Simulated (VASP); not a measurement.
# ZrB: relaxation of the atoms with RPBE

ZrB:

```
CELL_PARAMETERS angstrom
3.30629 0.00000 0.00000
0.00000 3.35484 0.00000
0.00000 0.00000 2.94334
ATOMIC_POSITIONS crystal
Zr 0.00000 0.50000 0.14302
B 0.50000 0.00000 0.76847
```

The cell was built by a generator and needn't be a form met in nature.

```json
{
 "Program": "VASP 6.6.1",
 "Task": "relaxation of the atoms",
 "Functional": "RPBE",
 "Potentials or basis": "VASP PAW PBE potentials, release 64 (Zr_sv, B)",
 "Cutoff": "520 eV",
 "k mesh": "8 × 8 × 9",
 "Occupations": "gaussian, width 0.05 eV",
 "Spin": "no spin polarisation",
 "Further INCAR settings": "ALGO = Fast; EDIFF = 1e-06; IBRION = 2; EDIFFG = -0.02; NSW = 40"
}
```

```json
{
 "Energy gained by relaxing": "16.8 meV/atom",
 "Ionic steps": "6",
 "Pressure after relaxing": "-16.9 GPa",
 "Largest force after relaxing": "0.010 eV/Å",
 "Band gap on the k mesh": "none (metal or under the smearing width)"
}
```

Forces on the atoms (eV/Å):
```
Zr   0.000  0.000 -0.010
B    0.000  0.000  0.010
```

Stress tensor (GPa, compression positive):
```
-16.14   0.00   0.00
  0.00 -14.81   0.00
  0.00   0.00 -19.66
```

Step by step:
```csv
step,energy change (eV),largest force (eV/Å),pressure (GPa)
1,0.0000,0.2433,-13.96
2,-0.0055,0.2207,-14.29
3,-0.0186,0.1504,-15.20
4,-0.0309,0.0419,-16.49
5,-0.0327,0.0239,-16.75
6,-0.0336,0.0096,-16.87
```

Final structure:
```yaml
crystal:
  lattice:
    - [3.30629, 0.00000, 0.00000]
    - [0.00000, 3.35484, 0.00000]
    - [0.00000, 0.00000, 2.94334]
  atoms:
    - { symbol: Zr, position: [0.00000, 0.50000, 0.21061] }
    - { symbol: B, position: [0.50000, 0.00000, 0.70088] }
```

Levels at points of the mesh, in eV from the Fermi level:
```tsv
k point	band 4	band 5	band 6	band 7	band 8	band 9	band 10	band 11
(0.00, 0.00, 0.00)	-26.43	-8.99	-1.52	-1.44	1.50	1.70	3.14	3.70
(0.50, 0.00, 0.00)	-26.39	-6.46	-4.77	-0.99	-0.87	1.30	4.45	4.49
(0.00, 0.50, 0.00)	-26.40	-6.55	-4.80	-0.92	-0.79	1.29	4.18	4.55
(0.50, 0.50, 0.00)	-26.37	-6.88	-1.86	-1.79	-1.24	3.00	3.07	4.54
```

Run time: 7.1 min on 1 thread of AMD EPYC 7R43 64-Core Processor (Zen 3), on a shared host, peak memory 0.15 GiB.

Caveat: the PAW data sets were made with another functional, which shifts forces and pressure a little.
